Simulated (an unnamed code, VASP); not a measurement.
**HC4 (C(111) slab, H on both faces) in two plane-wave programs**

Wanted: the spread between two codes on one cell, functional and k mesh. Of the first pair: The structure shown is the start of the unnamed-code relaxation below; VASP solves that cell, so the two are compared at the walk's first step.

Calculated with the unnamed code; plane waves, with VASP 6.6.1 beside it; PBEsol.

## Step 1: Set-up

The cell holds 160 atoms: 128 C and 32 H. Cell: a = 10.089 Å, b = 10.089 Å, c = 20.873 Å, α = 90.0°, β = 90.0°, γ = 120.0°. It derives from C (diamond-structure). As first built, before any earlier steps moved the atoms or strained the cell (in the runner's words): diamond-structure C (a = 3.567 A), (111) slab of 8 atomic planes, 4 x 4 surface cells, H on the broken bonds of both faces; displaced by a Gaussian of 0.02 A. Vacuum lies along c.

## Step 2: unnamed code: relaxation, PBEsol

The unnamed code runs on its PAW soft_1 files.

The two programs are compared at the cell with which this relaxation starts, whose forces are those of its first step.

input.yaml

```yaml
crystal:
  lattice:
    - [10.08899955396966, 0.0, 0.0]
    - [-5.044499776984834, 8.737329912507597, 0.0]
    - [0.0, 0.0, 20.873077333148032]
  atoms:
    - { symbol: C, position: [0.3322100093402384, 0.9171529802616111, 0.3653478872918989] }
    - { symbol: C, position: [0.2500423178799869, 0.00018146067575246068, 0.3411522731147534] }
    - { symbol: C, position: [0.16243202479724486, 0.8296270837021874, 0.4628250467126672] }
    - { symbol: C, position: [0.3321731914118462, 0.9138851377285793, 0.4397086044073688] }
    - { symbol: C, position: [0.25345820302674527, 0.0013903126137744558, 0.5613505276239026] }
    - { symbol: C, position: [0.16704066848453808, 0.835086094163702, 0.537137074808752] }
    - { symbol: C, position: [0.33304644063163225, 0.9179274191630015, 0.6620299824608029] }
    - { symbol: C, position: [0.24664070871999086, 0.00010543773797002339, 0.6351770599076694] }
    - { symbol: C, position: [0.3317664813363001, 0.66706369263285, 0.36207694943240126] }
    - { symbol: C, position: [0.24488730342613546, 0.7480378040635323, 0.34014110633814043] }
    - { symbol: C, position: [0.16959241148851323, 0.5856689339376104, 0.4637135672588485] }
    - { symbol: C, position: [0.3390624096313128, 0.6682398453435928, 0.43841622570308086] }
    - { symbol: C, position: [0.2476097472759046, 0.7479457637866249, 0.5620681183744751] }
    - { symbol: C, position: [0.16515492194984518, 0.583557976062904, 0.5364785818987841] }
    - { symbol: C, position: [0.3323390434304225, 0.6656973081377845, 0.6597043875993313] }
    - { symbol: C, position: [0.2546118346094095, 0.7519214916393507, 0.6363525619302162] }
    - { symbol: C, position: [0.5822017533311504, 0.9165299792665558, 0.36594000892032036] }
    - { symbol: C, position: [0.5029827624968365, 0.0005056271828063102, 0.34060670532901005] }
    - { symbol: C, position: [0.41924280709985656, 0.8360861140209963, 0.4623662407858628] }
    - { symbol: C, position: [0.5839675263355053, 0.915304304899237, 0.43856855666549077] }
    - { symbol: C, position: [0.5015953398447041, 0.0066501502799185845, 0.5607492933528063] }
    - { symbol: C, position: [0.4178377496399603, 0.8360868806535222, 0.53771934218947] }
    - { symbol: C, position: [0.5852314819475414, 0.9166333719095427, 0.660314067320256] }
    - { symbol: C, position: [0.5024065266987329, 0.0005129155287591769, 0.6350270201710572] }
    - { symbol: C, position: [0.3280972623586913, 0.4170581663099859, 0.3636240893560044] }
    - { symbol: C, position: [0.24988628658722603, 0.49873179466498135, 0.3376755552161518] }
    - { symbol: C, position: [0.16610482490529205, 0.33062789321369385, 0.4616889054736805] }
    - { symbol: C, position: [0.33543487511766285, 0.4167404630828852, 0.4386188799136771] }
    - { symbol: C, position: [0.2513374549472269, 0.5003940126215037, 0.5612643439779831] }
    - { symbol: C, position: [0.1658895000258345, 0.3368514933412865, 0.5375442502454184] }
    - { symbol: C, position: [0.3336695541742775, 0.41604107027321535, 0.6614149711391433] }
    - { symbol: C, position: [0.24755101543027117, 0.5008227126112741, 0.6360229119517842] }
    - { symbol: C, position: [0.5828493030640771, 0.6655772622794595, 0.3643047776030003] }
    - { symbol: C, position: [0.5023545655351648, 0.7523299658023421, 0.3396509142199908] }
    - { symbol: C, position: [0.4180153606555159, 0.5821829395284205, 0.46485808113197385] }
    - { symbol: C, position: [0.5803964575301263, 0.6625801830749244, 0.43919727982184453] }
    - { symbol: C, position: [0.49702920273078927, 0.7508825358897098, 0.5605563170396132] }
    - { symbol: C, position: [0.416861590235616, 0.5844239417370476, 0.5360949732106856] }
    - { symbol: C, position: [0.5828453061726648, 0.6657816163499997, 0.660585263521976] }
    - { symbol: C, position: [0.4982356725467622, 0.7488833432068387, 0.6353486988067174] }
    - { symbol: C, position: [0.8344585573004973, 0.9189649152654391, 0.3644259832081756] }
    - { symbol: C, position: [0.7548062640656436, 0.0024304615173426024, 0.3398647458972367] }
    - { symbol: C, position: [0.6704071083480756, 0.8376612660639777, 0.463918180867871] }
    - { symbol: C, position: [0.8332770281363596, 0.9168547127078813, 0.4387677282078553] }
    - { symbol: C, position: [0.7526490274857224, 0.0023215850613373876, 0.5628174081524631] }
    - { symbol: C, position: [0.6644671951062517, 0.8323810145557706, 0.5388567290741774] }
    - { symbol: C, position: [0.83090574582684, 0.915200683172782, 0.6609662633832587] }
    - { symbol: C, position: [0.7532077604914553, 0.9993139066530491, 0.6378926411347935] }
    - { symbol: C, position: [0.3332256379714013, 0.1684451594303619, 0.36450268394824653] }
    - { symbol: C, position: [0.2513538686852097, 0.2503503590773919, 0.33789754110080383] }
    - { symbol: C, position: [0.1711428091587609, 0.08505250485277535, 0.46378692264654076] }
    - { symbol: C, position: [0.33431955368967686, 0.16486342388990963, 0.43912194863128284] }
[... 5 lines left out ...]
    - { symbol: C, position: [0.5857933784684028, 0.42021308736296, 0.36244389361139484] }
    - { symbol: C, position: [0.5035927197553066, 0.5012676636644412, 0.33912288962370635] }
    - { symbol: C, position: [0.41949157790460534, 0.3376414183506703, 0.46290759836884166] }
    - { symbol: C, position: [0.5823608732148363, 0.41293160354787556, 0.437764202520075] }
    - { symbol: C, position: [0.49836493274162125, 0.5011140367230562, 0.5629892102961784] }
    - { symbol: C, position: [0.41912392501515955, 0.3342325560316523, 0.53707140608881] }
    - { symbol: C, position: [0.5869317404778585, 0.4163226012529347, 0.6600584025197291] }
    - { symbol: C, position: [0.49913979017882065, 0.4990176698098761, 0.6371395814907718] }
    - { symbol: C, position: [0.8352843891913347, 0.6684483943887422, 0.36413357310485134] }
    - { symbol: C, position: [0.7508790991636973, 0.7470154732708022, 0.3397183652033136] }
    - { symbol: C, position: [0.6696519014415988, 0.583277713892233, 0.4626904810817473] }
    - { symbol: C, position: [0.8295511992415834, 0.6645281461642691, 0.4387019026398099] }
    - { symbol: C, position: [0.7524419976959775, 0.749218793184906, 0.561659874913969] }
    - { symbol: C, position: [0.6636438901265398, 0.5836480113602431, 0.5369759355850727] }
    - { symbol: C, position: [0.8332031503336498, 0.6665422364087988, 0.660721048638607] }
    - { symbol: C, position: [0.7504271301113367, 0.7486809443224952, 0.6362915609800153] }
    - { symbol: C, position: [0.08804132962435059, 0.9172314649463803, 0.36266271363233127] }
    - { symbol: C, position: [0.9986216097356779, 0.002045680857589634, 0.3396329349784768] }
    - { symbol: C, position: [0.921459464176594, 0.8342428805967087, 0.46219220985802756] }
    - { symbol: C, position: [0.083567045161728, 0.9181552131223271, 0.43672874375398657] }
    - { symbol: C, position: [0.0005471504534843357, 0.00024218322843581395, 0.5611311656828277] }
    - { symbol: C, position: [0.9134292082110761, 0.8328001028472028, 0.5370766867118631] }
    - { symbol: C, position: [0.08368069437658439, 0.9164891719240184, 0.6597427582012466] }
    - { symbol: C, position: [0.0018693788189843299, 0.0007827309218043517, 0.6355971373276007] }
    - { symbol: C, position: [0.5817371301796495, 0.16555290063893077, 0.36497713022944905] }
    - { symbol: C, position: [0.501281627549794, 0.25005085003966315, 0.33969460979386473] }
    - { symbol: C, position: [0.41752280534909686, 0.08005846478184502, 0.46360767093396815] }
    - { symbol: C, position: [0.5860891811178507, 0.16849394138206403, 0.4409254017628001] }
    - { symbol: C, position: [0.5017734910867101, 0.24923206273267923, 0.5611320471931628] }
    - { symbol: C, position: [0.4155132688826561, 0.08456754245455553, 0.5365445639238164] }
    - { symbol: C, position: [0.5789513675908466, 0.16438266490093614, 0.6624315157587713] }
    - { symbol: C, position: [0.4980439627041327, 0.24744158460102939, 0.6362077507309664] }
    - { symbol: C, position: [0.8310514813710156, 0.41534248919406375, 0.36501484289097935] }
    - { symbol: C, position: [0.7497044990941246, 0.49980970853312406, 0.3419564244962264] }
    - { symbol: C, position: [0.6636591872744864, 0.334564827183003, 0.46412363213161084] }
    - { symbol: C, position: [0.8335536873964627, 0.4161875865560603, 0.437653229490682] }
    - { symbol: C, position: [0.7502696203742985, 0.5007007041942122, 0.5615741004550323] }
    - { symbol: C, position: [0.6652000949925059, 0.3323177718384818, 0.5374329412616152] }
    - { symbol: C, position: [0.8327830599612175, 0.4151026471090432, 0.6603439454648502] }
    - { symbol: C, position: [0.7520656457160289, 0.49975973312806016, 0.6358849637735972] }
    - { symbol: C, position: [0.08438543654055242, 0.6660204090870901, 0.36430035574485115] }
    - { symbol: C, position: [0.0017517594193600392, 0.7492609307220238, 0.33907931893331555] }
    - { symbol: C, position: [0.9171442969330078, 0.581100220056762, 0.46352631349644585] }
    - { symbol: C, position: [0.08403970366886354, 0.6689345029873263, 0.4377086669172927] }
    - { symbol: C, position: [0.9980897235843937, 0.7478185927855769, 0.5606802107944074] }
    - { symbol: C, position: [0.9125003131729056, 0.5837177031514881, 0.5366597846244232] }
    - { symbol: C, position: [0.08033215846035086, 0.6642659111189154, 0.6605853483577213] }
    - { symbol: C, position: [0.9992811281541564, 0.7516885640914436, 0.6356653247399885] }
    - { symbol: C, position: [0.82868567251502, 0.170194914328807, 0.36265788942041605] }
    - { symbol: C, position: [0.7480400169126482, 0.24976457240938774, 0.337810174292322] }
    - { symbol: C, position: [0.6709403336987401, 0.08632742570506242, 0.4621071116868173] }
    - { symbol: C, position: [0.8312971634182509, 0.16404001514157882, 0.43943913955750386] }
    - { symbol: C, position: [0.7461768446526216, 0.24682103047006293, 0.5600046520617492] }
    - { symbol: C, position: [0.6658864827906156, 0.08186328261407125, 0.5374059023948825] }
    - { symbol: C, position: [0.8367501946986695, 0.16832666888259176, 0.6592002378982337] }
    - { symbol: C, position: [0.7497903234398859, 0.2513176849772887, 0.6337338178647726] }
    - { symbol: C, position: [0.08361538706408679, 0.4145818348374192, 0.36501931012175637] }
    - { symbol: C, position: [0.999181081892197, 0.5007691291980998, 0.33899639899767925] }
    - { symbol: C, position: [0.9129403903121621, 0.33113907414372923, 0.46316771483399993] }
    - { symbol: C, position: [0.08360521133009666, 0.41592019519223256, 0.4370326621856781] }
    - { symbol: C, position: [0.002456642268698666, 0.5035515206403683, 0.5624916437263364] }
    - { symbol: C, position: [0.917575876862484, 0.3325192202506495, 0.5366656946768709] }
    - { symbol: C, position: [0.0809085619859299, 0.4155670149188903, 0.6586693950410735] }
    - { symbol: C, position: [7.159160903502669e-05, 0.5011929034509596, 0.6346715655804286] }
    - { symbol: C, position: [0.08528346888552643, 0.1687130959068544, 0.363216389721603] }
    - { symbol: C, position: [0.9988120821680165, 0.24741861474174281, 0.3409748876064473] }
    - { symbol: C, position: [0.9163079468012737, 0.08404580800792454, 0.4616333573567929] }
    - { symbol: C, position: [0.08405553439350164, 0.16567655818187998, 0.43906776456174623] }
    - { symbol: C, position: [0.99863911794155, 0.24996210457524098, 0.5606751387735941] }
    - { symbol: C, position: [0.9149867151379484, 0.08347531796046799, 0.5344042113705145] }
    - { symbol: C, position: [0.08426660033448931, 0.16683157839376161, 0.6597700271460903] }
    - { symbol: C, position: [0.9945798163964167, 0.24731245913742003, 0.6354716227094047] }
    - { symbol: H, position: [0.24890737354123113, 0.9983514205204188, 0.28903950462625616] }
    - { symbol: H, position: [0.33003365853985567, 0.9136963127915112, 0.7130231098798694] }
    - { symbol: H, position: [0.24803251089363376, 0.7504156601799321, 0.28768677005169047] }
    - { symbol: H, position: [0.3354349827818283, 0.6638620321138373, 0.7131413967840804] }
    - { symbol: H, position: [0.501612401720051, 0.0031083960965534716, 0.28507684905799935] }
    - { symbol: H, position: [0.5792984874704864, 0.9133408188055268, 0.7120730785344801] }
    - { symbol: H, position: [0.2509787418916144, 0.5028698773307574, 0.286339548938856] }
    - { symbol: H, position: [0.33447635259963576, 0.41608345323649815, 0.7132011042620156] }
    - { symbol: H, position: [0.502678811102485, 0.7543733473845708, 0.28801147509834524] }
    - { symbol: H, position: [0.5886688577760943, 0.6714998465884577, 0.7137136990734458] }
    - { symbol: H, position: [0.7492401550570403, 0.9968580864979764, 0.2869112201716464] }
    - { symbol: H, position: [0.8379424183466645, 0.9210826707749431, 0.7126522976190702] }
    - { symbol: H, position: [0.2490303019558761, 0.25018884473719594, 0.28720342206088956] }
    - { symbol: H, position: [0.33434403398447604, 0.16528317904366255, 0.7117489468538651] }
    - { symbol: H, position: [0.5034555607440244, 0.49859717597735986, 0.2883138134209108] }
    - { symbol: H, position: [0.5818718547848231, 0.4175446157617196, 0.7119107265356244] }
    - { symbol: H, position: [0.7440863842930052, 0.7456779203197631, 0.28793561067330636] }
    - { symbol: H, position: [0.8323172001437449, 0.6653535414004068, 0.7130769816487055] }
    - { symbol: H, position: [0.0017951500848886238, 0.0017727654044726396, 0.28734819459154537] }
    - { symbol: H, position: [0.08601274738422751, 0.9165438061454977, 0.7128800768513558] }
    - { symbol: H, position: [0.49954549520850333, 0.2503148385408602, 0.28853287836217506] }
    - { symbol: H, position: [0.585484191619533, 0.16735383898017026, 0.7107037107283163] }
    - { symbol: H, position: [0.7488782909428101, 0.4998236459208021, 0.2877864863497227] }
    - { symbol: H, position: [0.835006891277433, 0.41974022966817937, 0.713512819803882] }
    - { symbol: H, position: [0.00020092827466306815, 0.7459768225502711, 0.286613678291596] }
    - { symbol: H, position: [0.08382161397847544, 0.6686283348638163, 0.7120094213384293] }
    - { symbol: H, position: [0.7523680997328026, 0.24687490692609407, 0.2863791870388302] }
    - { symbol: H, position: [0.8300623468674182, 0.16104280600868254, 0.7128442805477402] }
    - { symbol: H, position: [0.0038745156502292275, 0.5032499296776075, 0.287162546262611] }
    - { symbol: H, position: [0.0863125460592403, 0.4177384449810854, 0.710556803211844] }
    - { symbol: H, position: [0.00789269467492739, 0.25371168017133694, 0.2892913407981541] }
    - { symbol: H, position: [0.08532054402041114, 0.16614722763095474, 0.7132167014138828] }
kpoints:
  mp_grid:
    grid: [1, 1, 1]
hamiltonian:
  xc: pbesol
  pseudopotentials:
    kind: paw
    xc_functional: pbe
    paw:
      folder: "./paw"
scf:
  occupations:
    method: fixed
relax:
  f_tol: 0.05
  max_steps: 60
output:
  forces: true
```

The run is started by

```sh
python trend.py
```

This run, without the script's others, took 50 s on 4 threads of Arm Neoverse V1, shared host.

## Step 3: VASP: single point, PBEsol, start cell, pair 1

The same cell, functional and mesh now go to VASP, with its own data sets.

Lines of VASP's logs that name or quote its potential files are left out.

INCAR

```
SYSTEM = HC4
PREC = Accurate
ENCUT = 520
EDIFF = 1E-06
NELM = 120
ISMEAR = 0
SIGMA = 0.01
LREAL = Auto
ALGO = Normal
GGA = PS
NBANDS = 384
LORBIT = 11
LWAVE = .FALSE.
LCHARG = .FALSE.
ISIF = 2
LASPH = .TRUE.
GGA_COMPAT = .FALSE.
EFERMI = MIDGAP
```

POSCAR

```
HC4
1.0
   10.0890000000      0.0000000000      0.0000000000
   -5.0445000000      8.7373300000      0.0000000000
    0.0000000000      0.0000000000     20.8730770000
C H
128 32
Direct
    0.3322129587      0.9171566142      0.3653462305
    0.2500469581      0.0001831223      0.3411523850
    0.1624282921      0.8296241529      0.4628258689
    0.3321721005      0.9138833030      0.4397099671
    0.2534528634      0.0013848624      0.5613499150
    0.1670411982      0.8350834866      0.5371369061
    0.3330424014      0.9179234389      0.6620298483
    0.2466368932      0.0001030063      0.6351770752
    0.3317700886      0.6670687727      0.3620788636
    0.2448908468      0.7480431665      0.3401415134
    0.1695923182      0.5856709086      0.4637121781
    0.3390640695      0.6682361774      0.4384164347
    0.2476047317      0.7479401602      0.5620685441
    0.1651537237      0.5835535570      0.5364805582
    0.3323421767      0.6656953554      0.6597062810
    0.2546115500      0.7519230703      0.6363508361
    0.5822005267      0.9165271313      0.3659402972
    0.5029775341      0.0005035863      0.3406062269
    0.4192446556      0.8360906593      0.4623659463
    0.5839670399      0.9153025009      0.4385697423
    0.5015902519      0.0066496287      0.5607510575
    0.4178371821      0.8360906593      0.5377213911
    0.5852255654      0.9166301376      0.6603147202
    0.5024083731      0.0005150315      0.6350285586
    0.3280963874      0.4170610473      0.3636263115
    0.2498822102      0.4987335948      0.3376742202
    0.1661066027      0.3306273198      0.4616904350
    0.3354393768      0.4167405832      0.4386176509
    0.2513364256      0.5003931407      0.5612636795
    0.1658893221      0.3368534781      0.5375441292
[... 124 atom lines left out ...]
    0.7523683788      0.2468717560      0.2863784769
    0.8300614126      0.1610446212      0.7128465056
    0.0038722327      0.5032544267      0.2871641780
    0.0863089325      0.4177363107      0.7105564743
    0.0078967311      0.2537159521      0.2892913201
    0.0853245529      0.1661491554      0.7132154018
```

KPOINTS

```
Automatic mesh
0
Gamma
1 1 1
0 0 0
```

PAW data sets: C and H (PBE family, release 64).

The run is started by

```sh
export OMP_NUM_THREADS=3
mpirun -np 1 vasp_gam
```

Output:

```text
[banner, memory and clock lines left out]
running    1 mpi-ranks, on    1 nodes
[...]
Offloading initialized ...    1 GPUs detected
[...]
|                                                                             |
|               ----> ADVICE to this user running VASP <----                  |
|                                                                             |
|     You enforced a specific xc type in the INCAR file but a different       |
|     [... a line on the potential file left out ...]
|     I HOPE YOU KNOW WHAT YOU ARE DOING!                                     |
|                                                                             |

 LDA part: xc-table for (Slater+PW92), standard interpolation
 POSCAR, INCAR and KPOINTS ok, starting setup
[...]
entering main loop
       N       E                     dE             d eps       ncg     rms          rms(c)
DAV:   1     0.513009935604E+04    0.51301E+04   -0.28947E+05   784   0.134E+03
DAV:   2    -0.774618149593E+03   -0.59047E+04   -0.55815E+04  1088   0.331E+02
DAV:   3    -0.138238232049E+04   -0.60776E+03   -0.60109E+03   992   0.110E+02
DAV:   4    -0.140242570576E+04   -0.20043E+02   -0.19971E+02  1016   0.220E+01
[...]
DAV:  22    -0.133759156376E+04   -0.77180E-05   -0.34631E-07   664   0.729E-04    0.300E-04
DAV:  23    -0.133759156532E+04   -0.15567E-05   -0.90295E-08   640   0.366E-04    0.196E-04
DAV:  24    -0.133759156552E+04   -0.19895E-06   -0.25791E-08   664   0.233E-04
   1 F= -.13375916E+04 E0= -.13375916E+04  d E =0.000000E+00
```

Parts of OUTCAR (step 3):

```text
  FREE ENERGIE OF THE ION-ELECTRON SYSTEM (eV)
  ---------------------------------------------------
  free  energy   TOTEN  =     -1337.5915655177 eV

  energy  without entropy=    -1337.5915655177  energy(sigma->0) =    -1337.59156552
```

[end of part 1 of 2]

[Lines on the potential files, build, host, timing and source positions are cut from VASP's logs without a mark.]

[Logs are printed without paths, hosts, clocks, repeated set-up lines and the standing remarks that a program may print on its own settings, such as how far it seeks lower states.]

[Hosts, paths, dates, database ids (printed as entryN), source tags and the programs' standing remarks are cut or masked in the printed files.]

[VASP runs that did not converge can be left out without a line of their own.]
